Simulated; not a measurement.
# Rb2PdBr6 (K2PtCl6 type): one cell, many starting occupations (series 2)

Aim: start the open shells of Rb2PdBr6 (K2PtCl6 type) from different occupation matrices at one fixed cell, and see in which states the SCF ends. Cell and atoms stay fixed. The cell was built by placing the elements on the sites of a structure type; the runs don't test whether it is the stable form.

Computed with an electronic-structure code (DFT r²SCAN+U (U = 4 eV, J = 0.7 eV on Pd d), plane waves, PAW, unless a step's input says otherwise).

## 1. Starting point

The structure is cubic, space group Fm-3m (No. 225). The conventional cell has a = 10.020 Å, b = 10.020 Å, c = 10.020 Å, α = 90.00°, β = 90.00°, γ = 90.00°. Rb (site symmetry -43m) is surrounded by 12 Br at 3.54 Å. Pd (site symmetry m-3m) has 6 Br at 2.45 Å in its first shell of neighbours. Around Br (site symmetry 4mm) lie 1 Pd at 2.45 Å and 4 Rb at 3.54 Å.

Coordinates:

```
Rb Pd Br
1.0
     0.00000    5.01000    5.01000
     5.01000    0.00000    5.01000
     5.01000    5.01000    0.00000
Rb Pd Br
2 1 6
Direct
  0.25000 0.25000 0.25000
  0.75000 0.75000 0.75000
  0.00000 0.00000 0.00000
  0.75500 0.24500 0.24500
  0.24500 0.75500 0.75500
  0.24500 0.75500 0.24500
  0.75500 0.24500 0.75500
  0.24500 0.24500 0.75500
  0.75500 0.75500 0.24500
```

Magnetic order typed: ferromagnetic.

The runs: from atoms, default search; random orbitals: single harmonics, second filling; random orbitals: fully mixed, first filling; random orbitals: fully mixed, one electron more; random orbitals: drawn by pairs, first filling.

An earlier series on this cell reached its lowest free state from «natural orbitals of the symmetric run, filled by rank», perhaps among other starts (it ended with site moments under 0.05 μB).

## 2. From atoms, default search

File input.yaml:

```yaml
crystal:
  lattice:
    - [0.0, 5.01000131, 5.01000131]
    - [5.01000131, 0.0, 5.01000131]
    - [5.01000131, 5.01000131, 0.0]
  atoms:
    - { symbol: Rb, position: [0.25, 0.25, 0.25] }
    - { symbol: Rb, position: [0.75, 0.75, 0.75] }
    - { symbol: Pd, position: [0.0, 0.0, 0.0], spin: 4.0 }
    - { symbol: Br, position: [0.755, 0.245, 0.245] }
    - { symbol: Br, position: [0.245, 0.755, 0.755] }
    - { symbol: Br, position: [0.245, 0.755, 0.245] }
    - { symbol: Br, position: [0.755, 0.245, 0.755] }
    - { symbol: Br, position: [0.245, 0.245, 0.755] }
    - { symbol: Br, position: [0.755, 0.755, 0.245] }
basis:
  ecutwfc: 500
  ecutrho_ratio: 4
kpoints:
  mp_grid: { grid: [4, 4, 4] }
hamiltonian:
  xc: r2scan
  hubbard: { sites: [{ site: 2, l: d, u: 4.0, j: 0.7 }] }
scf:
  occupations: { method: gaussian, width: 0.05 }
output:
  forces: true
  stress: true
  eigenvalues: true
  populations: true
  hubbard: { sites: [{ site: 2, l: d }] }
  write_density: true
  write_potential: true
  elf: true
  volumetric_format: npy
magnetization:
  spin_polarized: true
```

On the command line:

```sh
$ dft run input.yaml --threads 8 --pin off --max-ram 12288MiB --backend cpu --events-out ev --progress --plain --runs-dir out
```

The log of the run:

```text
Warning: RAYON_NUM_THREADS=8 ignored (pool sized by the plan → 8); use --threads N
Rb: projections on atomic orbitals take those of the free atom [Ar 3d10] 4s2 4p6 5s1, of charge +0.00 (hamiltonian.pseudopotentials.projection_atoms); the dataset's partial waves leave at most 2.5e-6 of an orbital's norm unspanned inside its sphere
Pd: projections on atomic orbitals take those of the free atom [Ar 3d10] 4s2 4p6 4d10, of charge +0.00 (hamiltonian.pseudopotentials.projection_atoms); the dataset's partial waves leave at most 1.0e-5 of an orbital's norm unspanned inside its sphere
Br: projections on atomic orbitals take those of the free atom [Ar 3d10] 4s2 4p5, of charge +0.00 (hamiltonian.pseudopotentials.projection_atoms); the dataset's partial waves leave at most 2.8e-6 of an orbital's norm unspanned inside its sphere
Engine: dft, aarch64-unknown-linux-gnu
Pseudopotentials: kind: paw
Pseudopotential: Rb, paw, valence charge 9, recommended cutoff 500 eV (meta_gga), Rb.paw
Pseudopotential: Pd, paw, valence charge 18, recommended cutoff 500 eV (meta_gga), Pd.paw
Pseudopotential: Br, paw, valence charge 7, recommended cutoff 500 eV (meta_gga), Br.paw
Functional definition: r2SCAN
  parameter k0 = 0.174
  parameter k1 = 0.065
  parameter a1 = 4.9479
  exchange = r2scan_x(k0 = k0, k1 = k1, a1 = a1)
  correlation = r2scan_c
Crystal: 9 atoms, lattice volume = 251.503 Å³
Basis set: ecut = 500 eV, 6375 PW (Γ), exchange–correlation on 216×216×216 points (64 copies of the dense FFT grid, shifted against one another)
Bands: 50, of which v1, the nominal top of the filled ones, is band 39 counted from 1 (38 counted from 0)
Symmetry: 48 space group operations
Space group: Fm-3m (ITA 225), of the structure as read, at distance tolerance 6.3e-5 Å
Magnetic group: BNS 225.116 (UNI 1618), of the structure as read, at distance tolerance 6.3e-5 Å
k-points: 8 of 64
Non-local potential: Rb, projectors of the file, l = 0: 3, l = 1: 2, l = 2: 2
Non-local potential: Pd, projectors of the file, l = 0: 2, l = 1: 2, l = 2: 2, l = 3: 1
Non-local potential: Br, projectors of the file, l = 0: 2, l = 1: 2, l = 2: 2
PAW form: soft (Blöchl's): semilocal exchange-correlation on the pseudo side does not see the compensation charge
PAW frozen core: Rb, regenerated for the run's functional (the file was generated under x = pbe(κ = 0.804, μ = 0.2195149727645171), c = pbe(β = 0.06672455060314922))
PAW frozen core: Pd, regenerated for the run's functional (the file was generated under x = pbe(κ = 0.804, μ = 0.2195149727645171), c = pbe(β = 0.06672455060314922))
PAW frozen core: Br, regenerated for the run's functional (the file was generated under x = pbe(κ = 0.804, μ = 0.2195149727645171), c = pbe(β = 0.06672455060314922))
PAW one-centre angular grid: Rb, 302 points (default); XC on 160 Gauss nodes
PAW one-centre angular grid: Pd, 590 points (default); XC on 160 Gauss nodes
PAW one-centre angular grid: Br, 302 points (default); XC on 160 Gauss nodes
Initial density: superposition of atomic densities (chi_scale 0.1, normalization cell, long waves kept (reshape's long-wave potential 0.00 eV rms))
Starting moments: Σ|m| = 4 μB on 1 of 9 sites
Initial wavefunctions: pseudopotential atomic-orbital guess
Functional: x = r2scan, c = r2scan; τ floored in thin density (d = 2e-4 eV/Å³)
SCF iter   1: F=—  HF=-30313.008825 eV  |F-HF|=—  |Δ(HF+E_count)|=         —  Δρ=6.16e-2 (↑6.16e-2 ↓3.38e-2)  dr2=5.17e1  dr2_τ=3.68e-1  dr2_m=7.76e-1  M=4.000 μB ∫|m|=4.010 μB  β_m=0.30  ethr=3.10e-3  ⟨swp⟩=11.8  Hψ=4248  notcnv=0
preconditioner: auto → Resta (q_TF=auto, 2.245 Å⁻¹)  ε∞=3.4  [insulator: Δε(μ)=0.063 eV  Ē_g=12.182 eV  σ=0.050 eV  W_gap=0.63  n_scr=58 (ndim 8)  ℏωp=19.0 eV  f_vac=0.000  D(μ)=4.96/eV (n_scr^D=26)  ε∞_Penn≈3.4]
spin=Collinear: Resta preconditioning applied to the charge; magnetization (m = ρ↑ − ρ↓) channel mixes plain (no charge-response kernel on spin).
SCF iter   2: F=—  HF=-30305.954389 eV  |F-HF|=—  |Δ(HF+E_count)|=    7.05e0  Δρ=6.33e-2 (↑4.59e-2 ↓6.33e-2)  dr2=5.54e0  dr2_τ=7.17e-1  dr2_m=6.05e0  M=0.079 μB ∫|m|=1.402 μB  β_m=0.30  ethr=3.10e-3  ⟨swp⟩=3.6  Hψ=2029  notcnv=0  defer=73  κ⁻¹=1.0e0(r=1)
SCF iter   3: F=—  HF=-30306.615846 eV  |F-HF|=—  |Δ(HF+E_count)|=   6.61e-1  Δρ=4.30e-2 (↑3.72e-2 ↓4.30e-2)  dr2=2.66e0  dr2_τ=4.25e-2  dr2_m=3.26e0  M=0.049 μB ∫|m|=1.300 μB  β_m=0.30  ethr=3.10e-3  ⟨swp⟩=3.2  Hψ=1264  notcnv=0  defer=65  κ⁻¹=5.0e-3(r=2)
SCF iter   4: F=—  HF=-30306.440962 eV  |F-HF|=—  |Δ(HF+E_count)|=   1.75e-1  Δρ=3.26e-2 (↑3.26e-2 ↓2.28e-2)  dr2=6.61e-1  dr2_τ=3.68e-2  dr2_m=1.72e0  M=0.031 μB ∫|m|=1.224 μB  β_m=0.30  ethr=3.10e-3  ⟨swp⟩=4.4  Hψ=1599  notcnv=0  defer=66  κ⁻¹=2.0e-4(r=3)
SCF iter   5: F=—  HF=-30306.832611 eV  |F-HF|=—  |Δ(HF+E_count)|=   3.92e-1  Δρ=2.32e-2 (↑1.89e-2 ↓2.32e-2)  dr2=1.43e-1  dr2_τ=2.03e-2  dr2_m=1.00e0  M=0.022 μB ∫|m|=1.022 μB  β_m=0.30  ethr=8.48e-4  ⟨swp⟩=4.1  Hψ=1480  notcnv=0  defer=66  κ⁻¹=2.7e-5(r=4)
SCF iter   6: F=—  HF=-30307.112500 eV  |F-HF|=—  |Δ(HF+E_count)|=   2.80e-1  Δρ=1.85e-2 (↑1.85e-2 ↓1.29e-2)  dr2=1.46e-1  dr2_τ=9.93e-3  dr2_m=5.64e-1  M=0.014 μB ∫|m|=0.936 μB  β_m=0.30  ethr=1.84e-4  ⟨swp⟩=3.8  Hψ=1751  notcnv=0  defer=66  κ⁻¹=1.2e-5(r=5)
SCF iter   7: F=—  HF=-30307.235450 eV  |F-HF|=—  |Δ(HF+E_count)|=   1.23e-1  Δρ=1.21e-2 (↑1.21e-2 ↓1.20e-2)  dr2=1.29e-3  dr2_τ=5.47e-3  dr2_m=3.34e-1  M=0.016 μB ∫|m|=0.816 μB  β_m=0.31  ethr=1.84e-4  ⟨swp⟩=4.1  Hψ=1357  notcnv=0  defer=66
Mixer restart at iter 7: flushing history
spin-set hold released at iteration 7 (site moments contracting): the magnetisation degrees of freedom join the quasi-Newton model from the next iteration; the mixer history was flushed
SCF iter   8: F=—  HF=-30307.324040 eV  |F-HF|=—  |Δ(HF+E_count)|=   8.86e-2  Δρ=9.36e-3 (↑9.25e-3 ↓9.36e-3)  dr2=1.28e-3  dr2_τ=2.76e-3  dr2_m=1.99e-1  M=0.013 μB ∫|m|=0.722 μB  β_m=0.30  ethr=1.65e-6  ⟨swp⟩=2.6  Hψ=1469  notcnv=0  defer=65  κ⁻¹=1.0e0(r=1)
SCF iter   9: F=—  HF=-30307.470133 eV  |F-HF|=—  |Δ(HF+E_count)|=   1.46e-1  Δρ=2.26e-3 (↑2.26e-3 ↓1.88e-3)  dr2=1.65e-3  dr2_τ=2.04e-4  dr2_m=9.66e-3  M=0.000 μB ∫|m|=0.386 μB  β_m=0.30  ethr=1.64e-6  ⟨swp⟩=3.4  Hψ=1934  notcnv=0  defer=65  κ⁻¹=6.1e-3(r=2)
[... 4 lines left out ...]
SCF iter  14: F=—  HF=-30307.510072 eV  |F-HF|=—  |Δ(HF+E_count)|=   2.26e-5  Δρ=2.20e-5 (↑2.10e-5 ↓2.20e-5)  dr2=2.45e-6  dr2_τ=3.40e-8  dr2_m=6.94e-7  M=0.000 μB ∫|m|=0.002 μB  β_m=0.30  ethr=3.10e-9  ⟨swp⟩=3.1  Hψ=1942  notcnv=0  defer=65  κ⁻¹=5.2e-6(r=7)
SCF iter  15: F=—  HF=-30307.510074 eV  |F-HF|=—  |Δ(HF+E_count)|=   1.51e-6  Δρ=1.46e-5 (↑1.46e-5 ↓1.41e-5)  dr2=1.01e-6  dr2_τ=2.49e-8  dr2_m=3.20e-7  M=-0.000 μB ∫|m|=0.001 μB  β_m=1.20  ethr=3.10e-9  ⟨swp⟩=2.0  Hψ=1229  notcnv=0  defer=65  κ⁻¹=1.0e-6(r=8)
SCF iter  16: F=—  HF=-30307.510075 eV  |F-HF|=—  |Δ(HF+E_count)|=   9.46e-7  Δρ=4.48e-6 (↑4.48e-6 ↓2.66e-6)  dr2=1.64e-7  dr2_τ=1.76e-9  dr2_m=1.05e-8  M=-0.000 μB ∫|m|=0.000 μB  β_m=0.30  ethr=1.29e-9  ⟨swp⟩=2.0  Hψ=1331  notcnv=0  defer=65  κ⁻¹=4.8e-8(r=8)
iter 17 did not close the SCF: its close was put off for a magnetic moment that had not settled (scf_convergence_deferred on its scf_iter line)
SCF iter  17: F=-30307.510075 eV  HF=-30307.510075 eV  |F-HF|=8.03e-9  |Δ(HF+E_count)|=   5.16e-9  Δρ=2.58e-6 (↑2.58e-6 ↓1.70e-6)  dr2=3.09e-8  dr2_τ=5.82e-10  dr2_m=3.57e-9  M=0.000 μB ∫|m|=0.000 μB  β_m=0.30  ethr=1.28e-10  ⟨swp⟩=22.2  Hψ=6971  notcnv=0  κ⁻¹=1.1e-6(r=8)
iter 18 did not close the SCF: its close was put off for a magnetic moment that had not settled (scf_convergence_deferred on its scf_iter line)
SCF iter  18: F=-30307.510075 eV  HF=-30307.510075 eV  |F-HF|=7.39e-9  |Δ(HF+E_count)|=   8.90e-9  Δρ=1.27e-6 (↑1.27e-6 ↓1.02e-6)  dr2=1.92e-9  dr2_τ=1.03e-10  dr2_m=2.66e-9  M=0.000 μB ∫|m|=0.000 μB  β_m=0.30  ethr=3.96e-11  ⟨swp⟩=5.9  Hψ=4777  notcnv=0  κ⁻¹=1.4e-7(r=8)
iter 19 did not close the SCF: its close was put off for a magnetic moment that had not settled (scf_convergence_deferred on its scf_iter line)
SCF iter  19: F=-30307.510075 eV  HF=-30307.510075 eV  |F-HF|=2.00e-9  |Δ(HF+E_count)|=   6.06e-9  Δρ=7.06e-7 (↑7.06e-7 ↓6.46e-7)  dr2=1.48e-9  dr2_τ=3.65e-11  dr2_m=8.46e-10  M=0.000 μB ∫|m|=0.000 μB  β_m=0.30  ethr=2.46e-12  ⟨swp⟩=5.0  Hψ=4432  notcnv=0  κ⁻¹=1.5e-7(r=8)
SCF iter  20: F=-30307.510075 eV  HF=-30307.510075 eV  |F-HF|=6.55e-11  |Δ(HF+E_count)|=   3.41e-9  Δρ=1.30e-7 (↑1.28e-7 ↓1.30e-7)  dr2=3.75e-11  dr2_τ=1.31e-12  dr2_m=2.84e-11  M=0.000 μB ∫|m|=0.000 μB  ethr=1.89e-12  ⟨swp⟩=5.0  Hψ=4502  notcnv=0
SCF 1 converged in 20 iterations: F = -30307.510075 eV  dr2 = 3.75e-11
WARN: the starting moments were not kept: the SCF closed with an absolute magnetisation of 1.1e-5 μB, where they sum to 4 μB in size (1 site). That is at most 0.1 of that sum. Measured as dr2_m measures the in/out step, that magnetisation stands 3.9e-12 eV from none, at or under the dr2_threshold of 1.0e-7 eV: it is no larger than a step whose dr2_m would equal this threshold. The system may hold no moment; this SCF shows only that its start led to no more than that. To try another start: raise the starting moments (crystal.atoms[].spin, magnetization.per_species, magnetization.initial_magnetization, or on a non-collinear deck that types none of these the spinor_matrix: blocks that start its atoms; where the total moment is fixed, keep their sum and leave initial_magnetization as it is; typed ones take the place of any that the run laid by itself, positive ones on a crystal's lanthanoids without a Hubbard term where scf.initial_density.shell_occupations: [] is typed) or, if the notice of its spin-set hold's release reads "site moments contracting" or "site moments show no strong build", lengthen the hold (scf.mixing.spin_hold: { on: { confirm: 4 } }). Each may lead to a state that holds a moment. A second SCF, from the converged charge density, with the starting moments and any scf.initial_density.shell_occupations laid on it anew, would have followed, and was not run: the deck does not ask for one (magnetization.retry_lost_moments is false, the default). To let it run, set magnetization.retry_lost_moments: true and run the deck again, where that key's refused combinations let it; where memory then withholds it, that run's warning says so.
this state was not tested for a lower state beside it, because the mixer in use, unlike msr1, does not test its closes by its own steps (another_mixer; see scf.mixing.algorithm and scf.lower_state_search)
SCF converged after 20 iterations
Magnetization: 0.0000 μB (39.0000 up, 39.0000 down)
Absolute magnetization: 0.0000 μB (∫|ρ↑−ρ↓|, with the PAW one-centre terms)
Spin contamination: 0.0000 ħ² per cell (⟨S²⟩ above its minimum at these occupations)
Per-site moments (μB) at R_I (Å): [(-2.572093433720365e-8, 1.4614710589599587), (-2.5720934511208357e-8, 1.4614710589599587), (-1.8350020170255444e-8, 1.01264651478375), (4.1764492885502514e-7, 1.01264651478375), (4.176449287556702e-7, 1.0126465147837502), (4.176449288601271e-7, 1.01264651478375), (4.1764492889281583e-7, 1.0126465147837502), (4.1764492886808903e-7, 1.01264651478375), (4.176449288316406e-7, 1.0126465147837502)]
Free energy (F): -30307.510075 eV
Harris-Foulkes:  -30307.510075 eV  (|F-HF|=6.55e-11)
Internal energy: -30307.510075 eV  (E = F + TS)
E sigma→0 (E₀):  -30307.510075 eV
Fermi energy:    4.436967 eV
--- Per-component energies (eV) ---
  E_band       = -642.232281
  E_kinetic    = 1709.001030
  E_local      = -6241.337407  (includes V_loc(G=0)·N_el)
  E_nonlocal   = 981.027570
  E_hartree    = 2280.954161
  E_xc         = -1916.413516
  E_vxc        = -1223.391831  (∫ρ·V_xc dr)
  E_hubbard    = 1.399785  (on-site DFT+U / exact-exchange correction)
  E_vhub       = -11.757337  (the Hubbard potential's part of the band-sum identity)
  E_paw        = -22662.128973  (= ΣΔE_a)
  E_vpaw       = -484.826162  (= ΣTr[D̂ρ^β])
  E_aug_tail   = 0.000112  (compensation charges beyond the density's cutoff)
  E_vtau       = 67.143367  (kinetic-family band-sum trace: ∫τ·v_τ [+ j·A + Jᵃ·Aᵃ] dr)
  E_ewald      = -4458.317733
  E_core_change = -1.695104  (= ΣΔE_core)
  E_smearing   = -0.000000  (= −TS)
  E_closure    = 0.000000  (closes the sum)
  Σ components = -30307.510075   (vs F -30307.510075, Δ=0.00e0)
--- DFT+U+J on-site energies (Liechtenstein; fll double counting; per corrected site; eV) ---
  site 2 (l=d): U=4.0000  J=0.7000  Tr N=8.8224  E_int=128.890181  E_dc=127.490395  E_U=1.399785
--- Forces (eV/Å), atoms counted from 1 ---
  atom   1  Rb     0.00000000    -0.00000000    -0.00000000
  atom   2  Rb     0.00000000     0.00000000     0.00000000
  atom   3  Pd    -0.00000000     0.00000000    -0.00000000
  atom   4  Br     0.18965187    -0.00000000    -0.00000000
  atom   5  Br    -0.18965187     0.00000000     0.00000000
  atom   6  Br     0.00000000     0.18965187     0.00000000
  atom   7  Br    -0.00000000    -0.18965187    -0.00000000
  atom   8  Br     0.00000000     0.00000000     0.18965187
  atom   9  Br    -0.00000000     0.00000000    -0.18965187
  max |Σ_I F_I| component: 6.01e-17 eV/Å
--- Stress (GPa, compression-positive) ---
        3.476896       0.000000      -0.000000
        0.000000       3.476896       0.000000
        0.000000       0.000000       3.476896
  P = ⅓ Tr σ = 3.4769 GPa (34.769 kbar)
--- Band table (eV; the first three rows and the last of 16) ---
  k-point 0 ↑: bands = ["-82.9296", "-47.7934", "-47.7934", "-47.7934", "-21.3997", "-21.3924", "-10.7164", "-9.8940", "-9.8940", "-9.8940", "-9.7509", "-9.7509", "-5.0886", "-5.0886", "-5.0886", "-5.0005", "-5.0005", "-5.0005", "-0.8078", "-0.8078", "-0.8078", "-0.7792", "-0.4555", "-0.4555", "1.0234", "1.0234", "1.0234", "2.4403", "2.4403", "2.4403", "3.1612", "3.1612", "3.1612", "3.8990", "3.8990", "3.8990", "4.2578", "4.2578", "4.2578", "6.1024", "6.1024", "9.8334", "10.4618", "10.5977", "10.5977", "10.9046", "11.7578", "11.7578", "11.7578", "12.0736"]
[... 3 lines left out ...]
Occupation matrices written to <dir>
--- Löwdin populations: 9 sites ---
  site symbol       q [e]    m [muB]
     0     Rb      8.3252    -0.0000
     1     Rb      8.3252    -0.0000
     2     Pd     16.8352    -0.0000
     3     Br      7.3597     0.0000
     4     Br      7.3597     0.0000
     5     Br      7.3597     0.0000
     6     Br      7.3597     0.0000
     7     Br      7.3597     0.0000
     8     Br      7.3597     0.0000
  spilling = 0.004563 (of n_electrons = 78.000000)
--- Occupation matrices: 1 shell (run DFT+U table (all-electron-ortho-atomic); ε = 1.02e-4) ---
  Pd2 d_4D: site group Oh (m-3m)
  Pd2 d_4D up     Tr n = 4.4112  λ = 0.713 0.713 0.995 0.995 0.995  [2× z2 0.50 (Eg 1.00) Eg(1.00) | 3× xz 0.33 (T2g 1.00) T2g(1.00)]
  Pd2 d_4D dn     Tr n = 4.4112  λ = 0.713 0.713 0.995 0.995 0.995  [2× z2 0.50 (Eg 1.00) Eg(1.00) | 3× xz 0.33 (T2g 1.00) T2g(1.00)]
  Tr n, λ and their labels are of the run-group-symmetrised matrices; stabiliser: 96 of 96 elements of G0×{1,Θ} (closed), max defect 2.6e-7 at τ = 2.2e-5
```

Run time: 14 s. Hardware: 8 threads of Arm Neoverse V1, shared host; peak memory 1.6 GiB.

It ends with a gap on the mesh of 0.36 eV, pressure 3.5 GPa, no moment over 0.05 μB in any sphere, largest force component 0.19 eV/Å, 48 symmetry operations imposed.

How the shells are filled (orbitals counted by the eigenvalues of the occupation matrices):

```tsv
shell	channel	electrons	over 0.8	0.2 to 0.8	under 0.2
Pd 4d (atom 3)	up	4.41	3	2	0
Pd 4d (atom 3)	down	4.41	3	2	0
```

Axes a, b and c in the maps are those of this run's conventional cell (a, b, c = 10.020, 10.020, 10.020 Å).

Density in a lattice plane of the grid's cell (edges 10.02 and 10.02 Å, at 0.000 of the third edge), which holds Pd and Br.

Ten even steps from '0' (0.01 e/Å³) to '9' (13.73 e/Å³):
```
530000000000000000000003
000000000000000000000000
000000000000000000000000
000000000000000000000000
000000000000000000000000
000000000000000000000000
000000000000000000000000
000000000000000000000000
000000000003530000000000
000000000016961000000000
000000000003530000000000
000000000000000000000000
000000000000000000000000
000000000000000000000000
000000000000000000000000
000000000000000000000000
000000000000000000000000
000000000000000000000000
530000000000000000000003
961000000000000000000016
```
Columns run along the first of these edges and rows up along the second, over one cell in 24 and 20 even steps from the bottom left corner. Atoms in the plane (fractional): Pd at (0.00, 0.00), Pd at (0.50, 0.50), Br at (0.24, 0.00), Br at (0.74, 0.50), Br at (0.26, 0.50), Br at (0.75, 0.00), Br at (0.00, 0.24), Br at (0.50, 0.74), Br at (0.00, 0.75), Br at (0.50, 0.26).

ELF in the same plane.

Ten even steps from ' ' (0.00) to '@' (0.91):
```
==++::==%%**++%%%%==          ==%%%%++**%%==--++
::::....**@@@@@@**..  ..::..  ..**@@@@@@**....::
%%##++..  ==**==  ..**%%%%%%**..  ==**==  ..++##
..**@@##..      ..##@@%%==%%@@##..      ..##@@**
  ::@@%%--      --%%@@::  ::@@%%--      --%%@@::
==%%@@##..      ..##@@**..**@@##..      ..##@@%%
%%%%**..  ==**==  ..++##%%##++..  ==**==  ..**%%
::..  ..**@@@@@@**....::::::....**@@@@@@**..  ..
      ==%%%%++**%%==::++==++--==%%**++%%%%==    
    ..**%%::    %%++::==::==::++%%    ::%%**..  
      ==%%%%++**%%==--++==++::==%%**++%%%%==    
::..  ..**@@@@@@**....::::::....**@@@@@@**..  ..
%%%%**..  ==**==  ..++##%%##++..  ==**==  ..**%%
==%%@@##..      ..##@@**..**@@##..      ..##@@%%
  ::@@%%--      --%%@@::  ::@@%%--      --%%@@::
..**@@##..      ..##@@%%==%%@@##..      ..##@@**
%%##++..  ==**==  ..**%%%%%%**..  ==**==  ..++##
::::....**@@@@@@**..  ..::..  ..**@@@@@@**....::
==++--==%%**++%%%%==          ==%%%%++**%%==::++
::==::++%%    ::%%**..      ..**%%::    %%++::==
```
Columns run along the first of these edges and rows up along the second, over one cell in 24 and 20 even steps from the bottom left corner. Atoms in the plane (fractional): Pd at (0.00, 0.00), Pd at (0.50, 0.50), Br at (0.24, 0.00), Br at (0.74, 0.50), Br at (0.26, 0.50), Br at (0.75, 0.00), Br at (0.00, 0.24), Br at (0.50, 0.74), Br at (0.00, 0.75), Br at (0.50, 0.26).

Both are smooth fields of the valence electrons: close to the nuclei they are not physical.

Outside the cores ELF peaks at 0.92 beside Br, off the lines to its neighbours, 0.9 Å from Br; 0.82 in the shell around Br, 0.9 Å from Br.

(Part 1 of 2 ends here.)
